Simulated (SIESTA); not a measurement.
The system is CuO.

```xyz
4
Lattice="3.1795 0.0000 0.0000 -1.5898 2.7536 0.0000 0.0000 0.0000 4.4315" Properties=species:S:1:pos:R:3 pbc="T T T"
Cu    0.0000    0.0000    0.0000
Cu    0.0000    0.0000    2.2157
O     0.0000    1.8357    1.1079
O     1.5898    0.9179    3.3236
```

Measurements of this composition are mostly on another form, of space group No. 15.

Base run:

- Program: SIESTA 5.4.2
- Functional: LDA
- Potentials or basis: PseudoDojo 0.4 standard (LDA files)
- Basis: DZP (energy shift 0.003 Ry; two zetas on semicore shells)
- Grid cutoff: 800 Ry
- Energy shift: 0.003 Ry
- k mesh: 7 × 7 × 4
- Occupations: fermi-dirac, width 0.05 eV
- Spin: no spin polarisation

Its results: band gap on the k mesh none (metal or under the smearing width); pressure -7.9 GPa.

Problem. The run is repeated on the same cell with these changes: functional from LDA to PBEsol; potentials or basis from PseudoDojo 0.4 standard (LDA files) to PseudoDojo 0.4 standard (PBEsol files). What comes out?

Solution. Band gap on the k mesh none (metal or under the smearing width); pressure -0.8 GPa.

Caveats: short orbitals over semicore shells can move pressures by several GPa; the basis of atomic orbitals isn't converged, which shifts pressures, moduli and gaps; the run has no spin polarisation; semilocal functionals often make such compounds metallic where correlation or magnetic order opens a gap, which also shifts bond lengths.

Wall-clock times with 4 atoms in the input: LDA single point, 35 s; PBEsol single point, 37 s. They ran on one thread of Arm Neoverse V2. This isn't a like-for-like benchmark. The hosts were shared with other jobs, which can slow a run.
